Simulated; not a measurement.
## Structure search: one WS3 candidate

All numbers below come from an electronic-structure code, DFT PBE, scalar-relativistic, plane waves, PAW. Cutoff 420 eV, Gaussian smearing, Γ-centred meshes. Cell and atoms relax first on a coarse mesh, the cell is then made exact in the group found at 0.06 to 0.08 Å, and last on a converged mesh; the steps can't lower the symmetry of their start. No spin polarisation.

A trial structure of WS3 was built thus: random cell by space group and Wyckoff sites (C2/m, No. 12). Its size is a rough estimate.

```cif
data_structure
_symmetry_space_group_name_H-M 'P 1'
_symmetry_Int_Tables_number 1
_cell_length_a 4.6360
_cell_length_b 4.6360
_cell_length_c 4.4563
_cell_angle_alpha 90.874
_cell_angle_beta 90.874
_cell_angle_gamma 68.454
_cell_volume 89.07
loop_
_atom_site_label
_atom_site_type_symbol
_atom_site_fract_x
_atom_site_fract_y
_atom_site_fract_z
_atom_site_occupancy
W1 W 0.50000 0.50000 0.00000 1
S1 S 0.66409 0.66409 0.49663 1
S2 S 0.33591 0.33591 0.50337 1
S3 S 0.00000 0.00000 0.00000 1
```

The zero of energy is the elements' standard structures at the same level; no fitted shifts are applied.

Problem. Describe the relaxed structure.

Solution. The symmetry goes from C2/m (No. 12) to Cmmm (No. 65). The volume per atom shrinks by 19.6 %, from 22.3 to 17.9 Å³. The shortest distance goes from 2.52 Å (S–S) to 2.33 Å (W–S). The end is written in a standard setting, so origin, axes and order of atoms can differ from the start's. Conventional cell: a = 4.662 Å, b = 9.230 Å, c = 3.328 Å. Around W lie 6 S at 2.33–2.43 Å; around S on a site of symmetry m2m lie 2 W at 2.43 Å and 2 S at 2.57 Å; S on a site of symmetry mmm has 2 W at 2.33 Å.

```cif
data_structure
_symmetry_space_group_name_H-M 'Cmmm'
_symmetry_Int_Tables_number 65
_cell_length_a 4.6620
_cell_length_b 9.2303
_cell_length_c 3.3283
_cell_angle_alpha 90.000
_cell_angle_beta 90.000
_cell_angle_gamma 90.000
_cell_volume 143.22
loop_
_atom_site_label
_atom_site_type_symbol
_atom_site_symmetry_multiplicity
_atom_site_Wyckoff_symbol
_atom_site_fract_x
_atom_site_fract_y
_atom_site_fract_z
_atom_site_occupancy
W1 W 2 b 0.50000 0.00000 0.00000 1
S1 S 4 j 0.00000 0.30810 0.50000 1
S2 S 2 a 0.00000 0.00000 0.00000 1
```

Problem. How does it come out in energy, and is it a metal?

Solution.

* Formation energy: −0.19 eV/atom
* Gap on the 8×8×10 mesh of the 4-atom cell: 0 eV (a metal)

The last run used Gaussian smearing of 0.10 eV. Spin–orbit coupling, which can matter for W, is left out. The reference form of S is held partly by dispersion forces, which this level lacks. Symmetry constrained the relaxation, so the result can be a saddle point. Another cell of the same search, in P6_3, lies 180 meV/atom lower, so this cell isn't the stable form at this level.

Wall times, where recorded: PBE single point (4 atoms), 5 s; PBE cell relaxation (4 runs, 4 to 8 atoms), 12 to 70 s each. They ran on one thread of Arm Neoverse V1. Launch command: `dft run input.yaml --threads 1 --pin off --max-ram 2560MiB --backend cpu --events-out ev --progress --plain --runs-dir out`. The times give a sense of scale, and aren't a controlled comparison. The hosts were shared, and the program was a development build.
